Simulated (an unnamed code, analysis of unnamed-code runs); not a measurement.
# Reproducing a measured zero-phonon line: NV- centre in diamond, part 2 of 3

How near does this set-up come to the measured zero-phonon line? Subject: NV- centre in diamond. Set-up: PBEsol, 216-site cell, PBEsol lattice, 420 eV, k: the zone centre alone. The model is a cell of 216 host atoms with 1 site emptied and N put on another atom's site. The excitation energy is a difference of total energies with one electron moved up within one spin channel. A larger cell tests how far the defect's images disturb the number.

unnamed code; PBEsol, 216-site cell, PBEsol lattice, 420 eV, k: the zone centre alone.

So far, integral of the absolute spin density (μB): step 2 (relaxation, charge −1) 2.22.

**3. Ground state**

Both spins' levels are needed to pick the two between which the electron moves, so the ground state is solved with empty bands.

This step: plane-wave PAW DFT, PBEsol; single point of a defect supercell.

ground/input.yaml reads:

```yaml
crystal:
  lattice:
    - [10.66142552, 0.0, 0.0]
    - [0.0, 10.66142552, 0.0]
    - [0.0, 0.0, 10.66142552]
  atoms:
    - { symbol: C, position: [5.322e-06, 0.000135289, 0.166703453] }
    - { symbol: C, position: [-0.000165011, 0.166759035, 9.5113e-05] }
    - { symbol: C, position: [0.166629032, -3.5206e-05, 9.4973e-05] }
    - { symbol: C, position: [0.166779555, 0.166909734, 0.167026511] }
    - { symbol: C, position: [0.083393813, 0.083523559, 0.250134423] }
    - { symbol: C, position: [0.083310449, 0.250102375, 0.083610516] }
    - { symbol: C, position: [0.249972289, 0.083440728, 0.083610417] }
    - { symbol: C, position: [0.250332716, 0.250462259, 0.250540698] }
    - { symbol: C, position: [-3.4644e-05, 9.544e-05, 0.500008216] }
    - { symbol: C, position: [6.0777e-05, 0.166893131, 0.333396161] }
    - { symbol: C, position: [0.166763158, 0.000190795, 0.333396038] }
    - { symbol: C, position: [0.166077745, 0.166207249, 0.500310609] }
    - { symbol: C, position: [0.082966819, 0.08309675, 0.58342911] }
    - { symbol: C, position: [0.083428386, 0.250148009, 0.416925007] }
    - { symbol: C, position: [0.250017884, 0.083557993, 0.416924725] }
    - { symbol: C, position: [0.248642512, 0.248772155, 0.58381078] }
    - { symbol: C, position: [-0.000165273, -3.5428e-05, 0.833300492] }
    - { symbol: C, position: [-0.000398676, 0.166648812, 0.666734731] }
    - { symbol: C, position: [0.166518611, -0.000268742, 0.666734858] }
    - { symbol: C, position: [0.166371812, 0.166501985, 0.833558174] }
    - { symbol: C, position: [0.083141093, 0.083271217, 0.916788599] }
    - { symbol: C, position: [0.082770271, 0.249791578, 0.750268275] }
    - { symbol: C, position: [0.249661422, 0.082900133, 0.750268122] }
    - { symbol: C, position: [0.249661377, 0.249791501, 0.917159572] }
    - { symbol: C, position: [0.000164354, 0.33345631, 0.166901657] }
    - { symbol: C, position: [-3.5057e-05, 0.500051543, -3.5649e-05] }
    - { symbol: C, position: [0.166518562, 0.33332439, 0.000328643] }
    - { symbol: C, position: [0.166608176, 0.500186983, 0.166591018] }
    - { symbol: C, position: [0.083767069, 0.416892107, 0.250439311] }
    - { symbol: C, position: [0.083290566, 0.583341717, 0.083185353] }
[... 77 lines left out ...]
    - { symbol: "N", position: [0.408706153, 0.408826586, 0.591249607] }
[... 99 lines left out ...]
    - { symbol: C, position: [0.666574838, 0.666705401, 0.833050072] }
    - { symbol: C, position: [0.666659641, 0.8334216, 0.666428423] }
    - { symbol: C, position: [0.833291704, 0.666789679, 0.666428322] }
    - { symbol: C, position: [0.833248227, 0.833378137, 0.833142669] }
    - { symbol: C, position: [0.749946235, 0.750076298, 0.916484996] }
    - { symbol: C, position: [0.749844426, 0.916825774, 0.749849083] }
    - { symbol: C, position: [0.916695829, 0.749974416, 0.749848953] }
    - { symbol: C, position: [0.916567016, 0.916696938, 0.916590709] }
total_charge: -1
basis:
  ecutwfc: 420
  xc_grid: 2
hamiltonian:
  xc: pbesol
kpoints:
  mp_grid: { grid: [1, 1, 1] }
magnetization:
  spin_polarized: true
  initial_magnetization: 2
  spin_locking: { lock_magnetization: hard }
scf:
  occupations: { method: fermi_dirac, width: 0.01 }
  max_iter: 120
  n_extra_bands: 20
  lower_state_search: "off"
output:
  forces: true
  eigenvalues: true
  eigenstates: { localisation: true }
checkpoint:
  read: "../relax.run"
  write: "../ground.run"
  compress: false
  write_wavefunctions: true
  write_every: 100000
```

Command:

```console
$ dft run input.yaml --threads 32 --pin off --max-ram 84787MiB --backend cuda --events-out ev --progress --plain --runs-dir out --max-vram 78GiB
```

Numbers of over 12 decimals in the logs are rounded to 6 here.

The log of the run:

```text
[...]
Warning: the atoms were moved onto the symmetric positions of the space group found under crystal.symmetry.tolerance 1.0e-5 (fractional; [...]
Warning: the band count 452 (scf.n_extra_bands) hosts the net moment |M| = 2.0000 μB (N_el = 862) but caps the reachable moment at 2·n_bands − N_el = 42.0000 μB, below the 647 bands that the automatic rule leaves for it — a moment growing past the seed, or [...]
Warning: checkpoint.read: the run can stay near the saved state's solution: 10 site(s) moved relative to the saved geometry (max |Δs| = 4.812e-6 fractional); [...]
[...]
device memory: the entry about to start is reckoned to put 7.8 GiB on a device that reports 182.5 GiB free (of which the cap on the GPU budget leaves the run 78.0 GiB)
GPU FFT provider: cuFFT
GPU libraries: cuBLAS 13.8.1, cuFFT 12.4.0, cuSOLVER 12.3.2
[...]
SCF iter   3: F=-53142.739761 eV  HF=-53142.739761 eV  |Δ(HF+E_count)|=   2.39e-9  Δρ=3.60e-7 (↑3.54e-7 ↓3.60e-7)  dr2=3.21e-9  dr2_m=2.56e-10  M=2.000 μB ∫|m|=2.224 μB  Hψ=2214
SCF 1 converged in 3 iterations: F = -53142.739761 eV  dr2 = 3.21e-9
[...]
SCF converged after 3 iterations
Magnetization: 2.0000 μB (432.0000 up, 430.0000 down)
Absolute magnetization: 2.2244 μB (∫|ρ↑−ρ↓|, with the PAW one-centre terms)
[...]
Per-site moments (μB) at R_I (Å): [(-1.8133050773070945e-6, 0.634654), (3.445564946700079e-5, 0.634331), (3.445564946700663e-5, 0.634331), [... 6 left out ...]
Free energy (F): -53142.739761 eV
[...]
Internal energy: -53142.739761 eV  (E = F + TS)
E sigma→0 (E₀):  -53142.739761 eV
Fermi energy:    15.813545 (↑ 16.344056, ↓ 15.435700) eV
[...]
--- Forces (eV/Å), atoms counted from 1 ---
  atom   1  C      0.00012690     0.00012690     0.00015518
  atom   2  C      0.00002806    -0.00050978    -0.00002672
  [... 4 atoms left out ...]
  [... 209 more lines of this table ...]
  max |Σ_I F_I| component: 1.73e-5 eV/Å
--- Band table (eV) ---
[...]
```

Run time: 2.2 s. Hardware: 1 × NVIDIA GB200 with 32 threads of Arm Neoverse V2, shared host; peak memory 1.3 GiB; 11 s of CPU time.

Numbers from this step:

```yaml
free_energy: -53142.7398 eV
total_moment: 2 μB
integral_of_the_absolute_spin_density: 2.224 μB
spin_contamination: 0.007155
```

From eigenstates.tsv, first k-point; energies on the run's zero. The participation number counts the atoms that a state is spread over, of 215; bands count from 0.

```
spin  band  energy (eV)  occupation  participation  largest share on  share
down   424       12.055        1.00          131.3              C134   0.02
down   425       12.276        1.00           11.4              N108   0.27
down   426       13.227        1.00          173.0              C109   0.02
down   427       13.260        1.00          206.8              C109   0.01
down   428       13.260        1.00          206.8              C111   0.01
down   429       14.514        1.00           11.3              N108   0.21
down   430       16.364        0.00            6.0              C109   0.28
down   431       16.364        0.00            6.0              C111   0.38
down   432       17.430        0.00          195.8                C2   0.01
down   433       17.430        0.00          195.7               C17   0.01
down   434       17.454        0.00          192.3               C20   0.01
  up   426       13.124        1.00          123.8              N108   0.05
  up   427       13.223        1.00          197.2              C109   0.01
  up   428       13.223        1.00          197.2              C111   0.02
  up   429       14.073        1.00           10.9              N108   0.27
  up   430       15.263        1.00            5.8              C109   0.29
  up   431       15.263        1.00            5.8              C111   0.38
  up   432       17.426        0.00          196.3                C2   0.01
  up   433       17.426        0.00          196.3               C17   0.01
  up   434       17.444        0.00          192.5               C20   0.01
  up   435       17.479        0.00          185.9              C215   0.01
  up   436       17.479        0.00          185.9                C9   0.01
```

Under PBEsol at the zone centre alone, the highest filled state is spin up, spread over 6 of 215 atoms, and the lowest empty one, 1.10 eV above it, is spin down, spread over 6 of 215 atoms.

The largest moments in the atoms' spheres: C111 0.24, C110 0.24, C109 0.24, C189 0.02, C157 0.02, C32 0.02 μB.

**4. Excited state at the ground state's structure**

One electron is moved to the upper level and held there by its overlap; at the ground state's structure the energy difference is the vertical absorption.

This step: plane-wave PAW DFT, PBEsol; single point of a defect supercell.

excited/input.yaml, as its differences from ground/input.yaml of step 3:

```diff
@@ -60,4 +60,9 @@
 scf:
-  occupations: { method: fermi_dirac, width: 0.01 }
-  max_iter: 120
+  occupations:
+    method: fermi_dirac
+    width: 0.01
+    excite:
+      from: { channel: down, k: 0, band: v2, track: overlap }
+      to: { channel: down, k: 0, band: v1, track: overlap }
+  max_iter: 150
   n_extra_bands: 20
@@ -66,7 +71,5 @@
   forces: true
-  eigenvalues: true
-  eigenstates: { localisation: true }
 checkpoint:
-  read: "../relax.run"
-  write: "../ground.run"
+  read: "../ground.run"
+  write: "../excited.run"
   compress: false
```

The log of the run:

```text
[...]
GPU FFT provider: cuFFT
GPU libraries: cuBLAS 13.8.1, cuFFT 12.4.0, cuSOLVER 12.3.2
[...]
Crystal: 215 atoms, lattice volume = 1211.842 Å³
Basis set: ecut = 420 eV, 23703 PW (Γ), exchange–correlation on 144×144×144 points (8 copies of the dense FFT grid, shifted against one another)
Bands: 452, of which v1, the nominal top of the filled ones, is band 431 counted from 1 (430 counted from 0)
Symmetry: 2 space group operations
[...]
k-points: 1
Excitation: hole v2 ↓ at k 0, (0, 0, 0); particle v1 ↓ at k 0, (0, 0, 0); 1.000000e0 electrons a cell; the bands as a deck names them, k counted from 0 among the points solved; in brackets its point in fractional reciprocal coordinates
[...]
GPU buffer pool allocated for 373248 grid points (all kernels)
[...]
Magnetization: 2.0000 μB (432.0000 up, 430.0000 down)
Absolute magnetization: 2.1737 μB (∫|ρ↑−ρ↓|, with the PAW one-centre terms)
[...]
Per-site moments (μB) at R_I (Å): [(0.000215839, 0.634654), (0.000156951, 0.634331), (0.000156951, 0.634331), [... 6 left out ...]
Free energy (F): -53140.825212 eV
[...]
Internal energy: -53140.825212 eV  (E = F + TS)
E sigma→0 (E₀):  -53140.825212 eV
Fermi energy:    16.499235 (↑ 16.501401, ↓ 15.342880) eV  (of the remaining states, beside the excitation)
[...]
--- Forces (eV/Å), atoms counted from 1 ---
  atom   1  C      0.00623441     0.00623441    -0.00789163
  atom   2  C      0.00745531     0.01206193    -0.00745398
  [... 4 atoms left out ...]
  [... 209 more lines of this table ...]
  max |Σ_I F_I| component: 1.08e-5 eV/Å
--- Band table (eV) ---
[...]
[key lines of the parts left out:]
Converged-ψ floor refinement (derivative, response, wavefunction or occupation consumer): ⟨swp⟩=1.0  Hψ=1808  notcnv=0
SCF converged after 11 iterations
```

Wall time 2.2 s (1 × NVIDIA GB200 with 32 threads); peak memory 1.5 GiB; 5.5 s of CPU time.

Numbers from this step:

- free energy: -53140.8252 eV
- total moment: 2 μB
- integral of the absolute spin density: 2.174 μB
- spin contamination: 0.01190

Between step 3 and this run (other occupations) the value for the integral of the absolute spin density moves from 2.22 μB to 2.17 μB (-2 %).

**5. Relaxation in the excited state**

The zero-phonon line joins two minima, so the atoms are relaxed with the electron held in the upper level.

This step: plane-wave PAW DFT, PBEsol; Delta-SCF with one electron moved between two levels, relaxation of all atoms.

excited_relax/input.yaml, as its differences from excited/input.yaml of step 4:

```diff
@@ -73,3 +73,3 @@
   read: "../ground.run"
-  write: "../excited.run"
+  write: "../excited_relax.run"
   compress: false
@@ -77 +77,5 @@
   write_every: 100000
+relax:
+  f_tol: 0.02
+  max_steps: 50
+  escape_saddle: false
```

The log of the run:

```text
[...]
Crystal: 215 atoms, lattice volume = 1211.842 Å³
Basis set: ecut = 420 eV, 23703 PW (Γ), exchange–correlation on 144×144×144 points (8 copies of the dense FFT grid, shifted against one another)
Bands: 452, of which v1, the nominal top of the filled ones, is band 431 counted from 1 (430 counted from 0)
Symmetry: 2 space group operations
[...]
k-points: 1
[...]
SCF iter   2: F=—  HF=-53142.739761 eV  |Δ(HF+E_count)|=  1.75e-10  Δρ=2.72e-7 (↑2.68e-7 ↓2.72e-7)  dr2=2.08e-9  dr2_m=1.28e-10  M=2.000 μB ∫|m|=2.224 μB  Hψ=962
[...]
SCF 1 converged in 11 iterations: F = -53140.825212 eV  dr2 = 6.35e-10
[...]
relax step   1: F+E_penalty+E_count = -53140.82521204 eV  Δ(F+E_penalty+E_count) = +0.000e0 eV  max|allowed force component| = 1.474e0 eV/Å  Δτ_max = 0.0000 Å  (11 SCF iters, accepted)
[...]
Absolute magnetization: 2.1901 μB (∫|ρ↑−ρ↓|, with the PAW one-centre terms)
[...]
Per-site moments (μB) at R_I (Å): [(0.00014866, 0.634802), (9.21696212673065e-5, 0.634833), (9.216962126736544e-5, 0.634833), [... 6 left out ...]
Free energy (F): -53141.013819 eV
[...]
Internal energy: -53141.013819 eV  (E = F + TS)
E sigma→0 (E₀):  -53141.013819 eV
[...]
--- Forces (eV/Å), atoms counted from 1 ---
  atom   1  C     -0.00009911    -0.00009911     0.00023083
  atom   2  C     -0.00012465    -0.00025241     0.00012292
  [... 4 atoms left out ...]
  [... 209 more lines of this table ...]
  max |Σ_I F_I| component: 4.38e-6 eV/Å
--- Band table (eV) ---
[...]
--- Relaxed structure (5 steps of the walk, 5 accepted, 0 SCFs on fresh bases) ---
  F+E_penalty+E_count = -53141.01381899 eV   max|allowed force component| = 5.572e-3 eV/Å
  atoms:
    - { symbol: C, position: [-7.915363502964179e-5, 5.090251845871246e-5, 0.166693] }
    - { symbol: C, position: [-8.134561559603964e-5, 0.166765, 1.0987296721267836e-5] }
    [... 4 atoms left out ...]
  [... 209 more lines of this table ...]
[key lines of the parts left out:]
SCF converged after 6 iterations
Magnetization: 2.0000 μB (432.0000 up, 430.0000 down)
```

The job ended after 6.5 s (1 × NVIDIA GB200 with 32 threads; peak memory 1.5 GiB; 24 s of CPU time).

(Part 2 of 3 ends here.)

[Logs are printed without paths, hosts, clocks, repeated set-up lines and the standing remarks that a program may print on its own settings, such as how far it seeks lower states.]

[Hosts, paths, dates, database ids (printed as entryN), source tags and the programs' standing remarks are cut or masked in the printed files.]

[For some hosts the program warned that the k-mesh of the response run may be too coarse for force constants and the static dielectric constant; such warnings are not shown here.]
